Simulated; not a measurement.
The calculation used DFT PBE, scalar-relativistic, plane waves, PAW. All cells share a 420 eV cutoff and Γ-centred k meshes spaced at most about 0.3 Å⁻¹ (about 0.25 or finer for metals, 2π included). No spin polarisation in the final relaxations.

These are static total energies at zero pressure.

Compare these two cells of SnGe3Se4, each relaxed at this level.

A. Space group Pm-3m (No. 221), cubic, a = 5.775 Å. Sn is surrounded by 6 Se at 2.89 Å; Ge has 6 Se at 2.89 Å; Se on a site of symmetry m-3m is surrounded by 6 Ge at 2.89 Å; Se on a site of symmetry 4/mmm is surrounded by 2 Sn at 2.89 Å and 4 Ge at 2.89 Å.

B. Space group I4/mmm (No. 139), tetragonal, a = 5.778 Å, c = 11.533 Å. Sn has 6 Se at 2.89–2.97 Å; Ge on a site of symmetry -4m2 has 6 Se at 2.88–2.89 Å; around Ge on a site of symmetry 4/mmm lie 6 Se at 2.80–2.89 Å; around Se on a site of symmetry 4mm lie 5 Ge at 2.80–2.89 Å and 1 Sn at 2.97 Å; Se on a site of symmetry mmm is surrounded by 4 Ge at 2.88–2.89 Å and 2 Sn at 2.89 Å.

Question: Which arrangement of the elements on these sites is preferred, and by what margin?

Answer: B is lower, by 6 meV/atom. The two share one framework of sites and differ in which element sits where. A has Sn and Ge ordered on rock salt sites, space group Pm-3m (No. 221), 24.1 Å³/atom and no gap on its mesh; B has Sn and Ge ordered on rock salt sites, space group I4/mmm (No. 139), 24.1 Å³/atom and no gap. Counting Ge or Se atoms around Sn (for each partner element, those within 1.25 times its shortest distance or 1.15 times the sum of covalent radii, where it is the nearest in units of that sum or under 1.3), A and B both have Sn 6. Both come from invented guesses. A third cell relaxed alike, in R-3m, lies 15 meV/atom below the lower of the two.

The zero gap of Pm-3m, I4/mmm may come from the functional, which often closes small gaps, or the cell may be a true semimetal. Cells relaxed within their symmetry can be saddle points.

Run times: 3 of the runs behind this (PBE cell relaxation; inputs of 8 atoms) took 31 s to 5.1 min of wall time each, on one thread of Intel Xeon 6975P-C (Granite Rapids). Launch command: `dft run input.yaml --threads 1 --pin off --max-ram 2560MiB --backend cpu --events-out ev --progress --plain --runs-dir out`. The hosts were shared, so the times are rough. The program was a development build.
